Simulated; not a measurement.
Below is a relaxed structure of Mg₂ZnTe₃. The cell was found from a structure generator's guess, not taken from experiment.

Level of theory: DFT PBE, scalar-relativistic, plane waves, PAW. Cutoff 420 eV, Γ-centred mesh, Gaussian smearing, no spin polarisation.

```
Mg Zn Te
1.0
     4.51649    0.00000    0.00000
    -2.25824    3.91139    0.00000
     0.00000    0.00000   22.30666
Mg Zn Te
4 2 6
Direct
  0.33333 0.66667 0.33744
  0.33333 0.66667 0.66637
  0.66667 0.33333 0.16637
  0.66667 0.33333 0.83744
  0.33333 0.66667 0.00190
  0.66667 0.33333 0.50190
  0.33333 0.66667 0.12223
  0.33333 0.66667 0.46433
  0.33333 0.66667 0.79273
  0.66667 0.33333 0.29273
  0.66667 0.33333 0.62223
  0.66667 0.33333 0.96433
```

The zero of energy is the elements' standard structures at the same level; no fitted shifts are applied.

Question: What space group does it have?

Answer: P6_3mc (No. 186), with Mg and Zn ordered on wurtzite sites. Conventional cell: a = 4.516 Å, c = 22.307 Å. Mg on its first site has 4 Te at 2.79–2.83 Å; Mg on its second site is surrounded by 4 Te at 2.79–2.82 Å; Zn is surrounded by 4 Te at 2.68–2.74 Å; Te on its first site has 1 Zn at 2.68 Å and 3 Mg at 2.79 Å; 2 more sites not described.

Question: What is its formation energy per atom?

Answer: −0.727 eV/atom. Whether it is stable depends on the other phases of the system, which aren't compared here.

Question: Is it a metal?

Answer: No, the gap on the 6×6×2 mesh is 1.41 eV.

The last run used a 6×6×2 mesh (in the run's order of axes) for its 12-atom cell and Gaussian smearing of 0.02 eV. These runs have no spin–orbit coupling, which can matter for Te. Kohn–Sham gaps at this level usually fall short of measured ones. The missing spin–orbit coupling can work the other way here. The reference form of Te is held partly by dispersion forces, which this level lacks. A structure relaxed within its symmetry needn't be a true minimum.

Wall times with 12 atoms in the input, where recorded: PBE single point, 6.8 s; PBE cell relaxation, 36 s. They ran on 4 threads of Arm Neoverse V2. Launch command: `dft run input.yaml --threads 4 --pin off --max-ram 8192MiB --backend cpu --events-out ev --progress --plain --runs-dir out`. The times give a sense of scale, and aren't a controlled comparison. The hosts were shared, and the program was a development build.
